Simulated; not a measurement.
Formation energy of CsCl-type YSi

Computed with an electronic-structure code (plane waves, PAW, 420 eV cutoff): PBE, scalar-relativistic, no spin polarisation, Γ-centred 10×10×10 mesh, 0.05 eV Gaussian smearing; PAW files: the program's generated set soft_2.

The structure was built from a prototype; whether the compound forms in it isn't claimed.

It takes space group Pm-3m (No. 221, cubic). The conventional cell has a = 3.540 Å, b = 3.540 Å, c = 3.540 Å, α = 90.00°, β = 90.00°, γ = 90.00°. Y (site symmetry m-3m) has 8 Si at 3.07 Å as nearest neighbours. Si (site symmetry m-3m) has 8 Y at 3.07 Å as nearest neighbours. (Shells end 15 % past the nearest neighbour.)

The elements were computed in their standard states with the same datasets, cutoff and functional. Total energies depend on the potentials used, so only differences within one code and one set of settings carry meaning.

Energy of the relaxed cell (2 atoms, smearing extrapolated to zero): -4485.332 eV. Elements, in eV/atom: Y -3848.670, Si -635.810.

Q: What is the formation energy?

A: [-4485.332 − (1 × -3848.670 + 1 × -635.810)] / 2 = -0.43 eV/atom, or -41 kJ per mole of atoms.

The value is for 0 K, without zero-point energy. A negative value shows stability against the elements alone, not against other compounds or structures.

With 15 valence electrons in the calculation's cell and no magnetic order, the bands, two electrons each, can't all be full or empty: band theory demands a metal. (Only strong correlation, outside this picture, could make a Mott insulator of it.)

Spin polarisation wasn't tried. A displaced or strained copy of the relaxed cell lay 3.2 meV/atom lower, so the structure isn't a true minimum at this level, unless the mesh, which matters in a metal, makes it so.

Timing: 4 timed runs behind this (PBE single point; inputs of 2 atoms) took 2.3 to 10 s of wall time each, on 2 threads of Arm Neoverse V2. Launch command: `dft run input.yaml --threads 2 --pin off --max-ram 2662MiB --backend cpu --events-out ev --progress --plain --runs-dir out`. The hosts were shared, so the times are rough. The program was a development build.
